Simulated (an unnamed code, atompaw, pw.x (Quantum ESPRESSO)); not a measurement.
**From atom to crystal: PAW (atompaw) potential for boron**

atompaw 4.2.0.5 input, output lines left out:

```
B 5
GGA-PBE scalarrelativistic loggrid 1500 logderivrange -3 5 201
2 2 0 0 0 0
2 1 1
0 0 0
c
v
v
2
3.00 2.60 2.95 2.60
y
4.15
n
y
3
n
y
0.25
y
0.7
n
custom rrkj vanderbiltortho sinc
bessel
3.00
3.00
3.00
3.00
3.00
3.00
```

Crystal test: bcc B in pw.x 7.5, no spin, 18³ k-points, Fermi–Dirac smearing 0.01 Ry, cutoffs 40/400 Ry. The reference is all-electron LAPW (unnamed code) with the same functional, mesh and smearing; V0 and B0 come from Birch–Murnaghan fits to the pressures at five volumes. Errors are pseudo minus all-electron; Δ is the rms difference of the E(V) curves that follow from these fits, minima aligned, over ±6 % about the mean V0. Mesh and smearing are coarse, so the numbers serve the comparison and aren't converged zero-temperature values; the lattice is a test structure that the element need not adopt.

All-electron: a0 = 2.308 Å (V0 = 6.15 Å³/atom), B0 = 225.7 GPa.

Problem. How far does the potential miss the all-electron equation of state?

Solution. converged, but broken (pressure over 100 GPa off). The pressure does not cross zero within the volumes sampled, so no fit is given. The largest radius (3.00 bohr) exceeds half the bond length (1.89 bohr), so the spheres overlap, which is one possible source of error among others. A pressure error of this size marks a broken potential; the numbers have no physical meaning.

```csv
V (Å³/atom),P all-electron (GPa),P pseudo (GPa)
5.869,11.78,343.55
6.024,4.93,339.24
6.178,-1.02,334.67
6.332,-6.17,331.38
6.487,-10.61,328.47
```

Problem. At the middle volume, how do free energy and pressure move when the wave cutoff is lowered (ecutrho held at 400 Ry)?

Solution.

```tsv
cutoff (Ry)	shift of F (meV/atom)	shift of P (GPa)
18	+236.0	+12.57
24	+100.9	-6.44
32	+41.4	+0.54
```

The run at the middle volume (195 k-points, 11 iterations) took about 4.4 s on one core of a shared host (Intel(R) Xeon(R) 6975P-C, 192 threads, 378 GiB, load 31).
